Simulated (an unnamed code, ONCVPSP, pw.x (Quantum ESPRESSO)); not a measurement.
# Equation-of-state test of one ONCV potential (thorium)

```
Element                 : Th (Z = 90)
Generator               : ONCVPSP 4.0.1.1 (patched build)
Type                    : optimised norm-conserving Vanderbilt (ONCV)
Functional              : PBE
Relativity              : scalar-relativistic
Frozen core             : [Xe] 4f14 5d10
Valence charge          : 12
Reference configuration : 6s2 6p6 6d2 7s2
Partial waves           : 6s+7s: rc 2.90 bohr, ncon 5, nbas 10, qcut 5.1 1/bohr, 2 projectors; 6p: rc 2.60 bohr, ncon 3, nbas 6, qcut 6.5 1/bohr, 2 projectors, debl 0.8 Ha; 6d: rc 2.60 bohr, ncon 4, nbas 9, qcut 3.9 1/bohr, local; f scattering state at 0.19 Ha: rc 2.60 bohr, ncon 4, nbas 8, qcut 4.9 1/bohr, 3 projectors, debl 3.5 Ha
Local potential         : the d channel
Core correction         : none
```

In the p channel the program set the typed energies aside and used -0.857, 0.250 Ha. In the f channel the program set the typed energies aside and used -0.140, 3.360, 6.860 Ha.

Atomic tests: cutoffs needed: 11 Ha and 13 Ha (the cutoffs (Ha) at which the residual kinetic energy of the hardest occupied pseudo-wave falls to 1 and 0.1 mHa per electron) The cutoffs count occupied waves only; projector 3 of the f channel, the hardest unoccupied one, needs 60 Ha at the loose tolerance.; ghost test: no bound ghost flagged; no localised positive-energy state flagged; largest excitation error: -11 meV (all-electron minus pseudo) for 6s2 6p6 6d2 7s0, out of 4 test configurations.

Crystal test: fcc Th in pw.x 7.5, no spin, 11³ k-points, Fermi–Dirac smearing 0.01 Ry, cutoffs 35/140 Ry. The reference is all-electron LAPW (unnamed code) with the same functional, mesh and smearing; V0 and B0 come from Birch–Murnaghan fits to the pressures at five volumes. Errors are pseudo minus all-electron; Δ is the rms difference of the E(V) curves that follow from these fits, minima aligned, over ±6 % about the mean V0. Mesh and smearing are coarse, so the numbers serve the comparison and aren't converged zero-temperature values; the lattice is a test structure that the element need not adopt.

All-electron: a0 = 5.052 Å (V0 = 32.24 Å³/atom), B0 = 53.1 GPa.

Q: How far does the potential miss the all-electron equation of state?

A: mean pressure error (GPa): -0.57; a0 (Å): 5.032; a0 error (%): -0.40; B0 error (%): -1.9; Δ (meV/atom): 4.4.

| V (Å³/atom) | P all-electron (GPa) | P pseudo (GPa) |
| --- | --- | --- |
| 31.235 | 1.76 | 1.06 |
| 32.057 | 0.30 | -0.33 |
| 32.879 | -1.02 | -1.58 |
| 33.701 | -2.21 | -2.71 |
| 34.523 | -3.29 | -3.75 |

Q: At the middle volume, how do free energy and pressure move when the wave cutoff is lowered (ecutrho kept at four times it)?

A:

| cutoff (Ry) | shift of F (meV/atom) | shift of P (GPa) |
| --- | --- | --- |
| 16 | +1706.8 | -21.95 |
| 21 | +287.4 | -8.19 |
| 28 | +6.8 | -0.35 |

The run at the middle volume (56 k-points, 6 iterations) took about 12 s on one core of a shared host (Neoverse-N1, 64 threads, 124 GiB, load 57).
